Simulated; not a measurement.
Cd2SO, ordered on the zincblende lattice (P-4m2) with 4 atoms a cell, relaxed with r2SCAN in a plane-wave code. The symmetry is P-4m2 (No. 115, tetragonal); conventional cell a = 3.919 Å, c = 5.288 Å, 20.30 Å³ an atom. Around O lie 4 Cd at 2.23 Å; around Cd lie 2 O at 2.23 Å and 2 S at 2.51 Å; around S lie 4 Cd at 2.51 Å.

The axes x, y and z are those of this cell:
```
CELL_PARAMETERS angstrom
3.91897 0.00000 0.00000
0.00000 3.91897 0.00000
0.00000 0.00000 5.28804
ATOMIC_POSITIONS crystal
O 0.00000 0.00000 0.00000
Cd 0.00000 0.50000 0.79685
S 0.50000 0.50000 0.50000
Cd 0.50000 0.00000 0.20315
```

Unstrained: The r2SCAN gap is direct at Γ: 0.371 eV. With HSE06 the gap is 1.016 eV and direct, at Γ. Meshes: r2SCAN 6×6×6, HSE06 4×4×4. Strains are changes of length per length, and xy shears are angles. After each strain the atoms were relaxed again with r2SCAN within the symmetry that the strain leaves, so tilts or polar shifts that break it weren't tested; points keep the names that they have in the unstrained zone. Simulation only: spin-unpolarised, and no claim that this is the phase found in nature.

(1) Apply xy shear, engineering strain (angle) +3.95 %. How far does the gap move, against the unstrained cell?

Answers

(1) r2SCAN: the gap goes from 0.371 to 0.317 eV (-0.054 eV); with r2SCAN the top three valence levels at Γ, grouped 2+1 from the top over 98 meV, become 1+1+1 over 148 meV. The r2SCAN energy rises by 1.2 meV an atom.

The runs are scalar-relativistic, without spin-orbit coupling.

The meshes of the hybrids are coarse, so their gaps aren't converged to the digits shown.

The splittings at Γ are without spin-orbit coupling, which regroups them where it is of like size or larger.

Timing: 6 timed runs behind this (inputs of 4 atoms) needed 11 to 80 s of wall time each (median 29 s), on 2 to 4 threads (processor not recorded). Among them: r2SCAN single point (2 runs), 14 to 20 s each on 2 to 4 threads; r2SCAN relaxation, 43 s on 2 threads; HSE06 single point, 80 s on 2 threads. Each time covers all that its run computed. The program was a development build.
